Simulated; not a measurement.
An input:

```yaml
crystal:
  lattice:
    - [0.0, 4.4868937294, 4.4868937294]
    - [4.4868937294, 0.0, 4.4868937294]
    - [4.4868937294, 4.4868937294, 0.0]
  atoms:
    - { symbol: Sr, position: [0.125, 0.125, 0.125] }
    - { symbol: Sr, position: [0.875, 0.875, 0.875] }
hamiltonian:
  xc: pbesol
  pseudopotentials:
    kind: paw
    paw:
      Sr: "pseudopotentials/Sr.paw"
basis:
  ecutwfc: 420
  fft_grid_basis: typed
kpoints:
  mp_grid: { grid: [7, 7, 7], shift: [0, 0, 0] }
magnetization:
  spin_polarized: false
scf:
  occupations: { method: fermi_dirac, width: 0.1 }
  lower_state_search: "off"
output:
  stress: true
```

Terminal output

```
Warning: the record states the generating functional pbe (its physics header spells it `PBE`), which answers neither for hamiltonian.xc's functional nor for the pbesol family's — results may be inconsistent (PPs are generated against a specific XC)
Engine: dft, aarch64-unknown-linux-gnu
Pseudopotentials: kind: paw
Pseudopotential: Sr, paw, valence charge 10, recommended cutoff 420 eV (normal) 
Functional definition: PBEsol
  exchange = pbesol_x
  correlation = pbesol_c
Crystal: 2 atoms, lattice volume = 180.662 Å³
Basis set: ecut = 420 eV, 3527 PW (Γ)
Bands: 14, of which v1, the nominal top of the filled ones, is band 10 counted from 1 (9 counted from 0)
Symmetry: 48 space group operations
Space group: Fd-3m (ITA 227), of the structure as read, at distance tolerance 5.7e-5 Å
k-points: 20 of 343
Non-local potential: Sr, projectors of the file, l = 0: 3, l = 1: 2, l = 2: 2
PAW form: soft (Blöchl's): semilocal exchange-correlation on the pseudo side does not see the compensation charge
PAW frozen core: Sr, regenerated for the run's functional, and the local potential with it (the file was generated under x = pbe(κ = 0.804, μ = 0.2195149727645171), c = pbe(β = 0.06672455060314922))
PAW one-centre angular grid: Sr, 110 points (default); XC on 64 Gauss nodes
Initial density: superposition of atomic densities (neutral atoms: chi_scale 0, normalization atom), corrected by the library's trained network
Initial wavefunctions: pseudopotential atomic-orbital guess
Functional: x = pbesol(κ = 0.804, μ = 0.12345679012345678), c = pbesol(β = 0.046)
SCF iter   1: F=—  HF=-6982.390592 eV  |F-HF|=—  |Δ(HF+E_count)|=         —  Δρ=2.75e-3  dr2=5.84e-2  ethr=1.77e-3  ⟨swp⟩=9.1  Hψ=2076  notcnv=0
SCF iter   2: F=—  HF=-6982.381350 eV  |F-HF|=—  |Δ(HF+E_count)|=   9.24e-3  Δρ=1.02e-3  dr2=7.22e-3  ethr=2.92e-4  ⟨swp⟩=2.1  Hψ=523  notcnv=0
SCF iter   3: F=—  HF=-6982.380770 eV  |F-HF|=—  |Δ(HF+E_count)|=   5.80e-4  Δρ=3.87e-4  dr2=5.73e-4  ethr=3.61e-5  ⟨swp⟩=1.8  Hψ=321  notcnv=0
SCF iter   4: F=—  HF=-6982.380913 eV  |F-HF|=—  |Δ(HF+E_count)|=   1.43e-4  Δρ=1.22e-4  dr2=4.22e-5  ethr=2.87e-6  ⟨swp⟩=2.8  Hψ=539  notcnv=0
SCF iter   5: F=—  HF=-6982.381018 eV  |F-HF|=—  |Δ(HF+E_count)|=   1.05e-4  Δρ=4.14e-5  dr2=2.73e-6  ethr=2.11e-7  ⟨swp⟩=2.1  Hψ=364  notcnv=0
SCF iter   6: F=—  HF=-6982.381019 eV  |F-HF|=—  |Δ(HF+E_count)|=   1.32e-6  Δρ=8.45e-6  dr2=1.86e-7  ethr=1.37e-8  ⟨swp⟩=2.0  Hψ=505  notcnv=0
SCF iter   7: F=-6982.381020 eV  HF=-6982.381020 eV  |F-HF|=7.18e-9  |Δ(HF+E_count)|=   2.26e-7  Δρ=1.68e-6  dr2=5.74e-9  ethr=5.00e-10  ⟨swp⟩=5.2  Hψ=1041  notcnv=0
SCF 1 converged in 7 iterations: F = -6982.381020 eV  dr2 = 5.74e-9
SCF converged after 7 iterations
Free energy (F): -6982.381020 eV
Harris-Foulkes:  -6982.381020 eV  (|F-HF|=7.18e-9)
Internal energy: -6982.252408 eV  (E = F + TS)
E sigma→0 (E₀):  -6982.316714 eV
Entropy (-TS):   -0.128611 eV (-64.306 meV/atom)
Fermi energy:    2.091064 eV
--- Per-component energies (eV) ---
  E_band       = -343.547525
  E_kinetic    = 479.365869
  E_local      = -1928.587720  (includes V_loc(G=0)·N_el)
  E_nonlocal   = 410.303157
  E_hartree    = 546.324868
  E_xc         = -336.202570
  E_vxc        = -313.585049  (∫ρ·V_xc dr)
  E_paw        = -5289.340714  (= ΣΔE_a)
  E_vpaw       = -83.694660  (= ΣTr[D̂ρ^β])
  E_aug_tail   = -0.000003  (compensation charges beyond the density's cutoff)
  E_ewald      = -864.383990
  E_core_change = 0.268695  (= ΣΔE_core)
  E_smearing   = -0.128611  (= −TS)
  E_closure    = -0.000000  (closes the sum)
  Σ components = -6982.381020   (vs F -6982.381020, Δ=0.00e0)
--- Stress (GPa, compression-positive) ---
        0.425570      -0.000000       0.000000
        0.000000       0.425570      -0.000000
        0.000000       0.000000       0.425570
  P = ⅓ Tr σ = 0.4256 GPa (4.256 kbar)
```

The PBEsol equation of state behind this (2 atoms in its input) took 1.5 s on 2 threads of Arm Neoverse V1. The host was shared with other jobs. The program was a development build.
